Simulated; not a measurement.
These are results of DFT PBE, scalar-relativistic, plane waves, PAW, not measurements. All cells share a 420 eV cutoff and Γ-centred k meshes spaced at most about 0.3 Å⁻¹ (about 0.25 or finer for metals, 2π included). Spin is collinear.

Each guess is relaxed in cell and atoms at zero pressure, on a coarse mesh first where it starts far from rest and then on a converged one. The steps can't lower the symmetry of the start, but it can rise. Energies are static (0 K, no zero-point motion).

Two unrelaxed guesses for TiInSe3:

A. (collinear spin from parallel moments)

```xyz
5
Lattice="4.8569 0.0000 0.0000 0.0000 4.8569 0.0000 0.0000 0.0000 4.8569" Properties=species:S:1:pos:R:3 pbc="T T T"
Ti    2.4285    2.4285    2.4285
In    0.0000    0.0000    0.0000
Se    0.0000    2.4285    0.0000
Se    0.0000    0.0000    2.4285
Se    2.4285    0.0000    0.0000
```

B. (collinear spin from parallel moments)

```xyz
5
Lattice="4.7355 0.0000 0.0000 -2.3678 4.1011 0.0000 0.0000 0.0000 5.9173" Properties=species:S:1:pos:R:3 pbc="T T T"
Ti    0.0000    2.7341    0.0000
In    0.0000    0.0000    2.9587
Se    2.3678    1.3670    4.4081
Se    2.3678    1.3670    1.5092
Se    0.0000    2.7341    2.9587
```

**Question.** Do they relax into the same structure? If not, which is lower?

**Answer.** No. B ends lower, by 0.64 eV/atom. A: Pm-3m at 22.9 Å³/atom → Pm-3m (cubic perovskite type) at 28.3 Å³/atom; B: P-6m2 at 23.0 Å³/atom → P-6m2 at 26.6 Å³/atom. Counting Se atoms around In and Ti (those within 1.25 times the shortest such distance or 1.15 times the sum of covalent radii; the shortest distance is added where it is long for a bond), the end of A has Ti 12 from 3.7 Å, In 6 and the end of B has Ti 6, In 3. End of A. Conventional cell: a = 5.212 Å. Ti has 12 Se at 3.69 Å; In is surrounded by 6 Se at 2.61 Å; around Se lie 2 In at 2.61 Å, 4 Ti at 3.69 Å and 8 Se at 3.69 Å. End of B. Conventional cell: a = 4.218 Å, c = 8.645 Å. Around Ti lie 6 Se at 2.84 Å; In has 3 Se at 2.44 Å; around Se on a site of symmetry 3m lie 3 Ti at 2.84 Å and 1 Se at 2.92 Å; 1 more site not described.

Ends held by symmetry can be saddle points. Neither end is the lowest form computed: that has the cubic perovskite type, space group Pm-3m (No. 221) and lies 0.32 eV/atom below the better end. Weakly bound directions are ill-defined at this level, which has no dispersion term (P-6m2), and this can change margins and order among such cells. Another magnetic order may lie lower. Some structure types and database cells were kept out of the candidates from the start, so a known form may be missing.
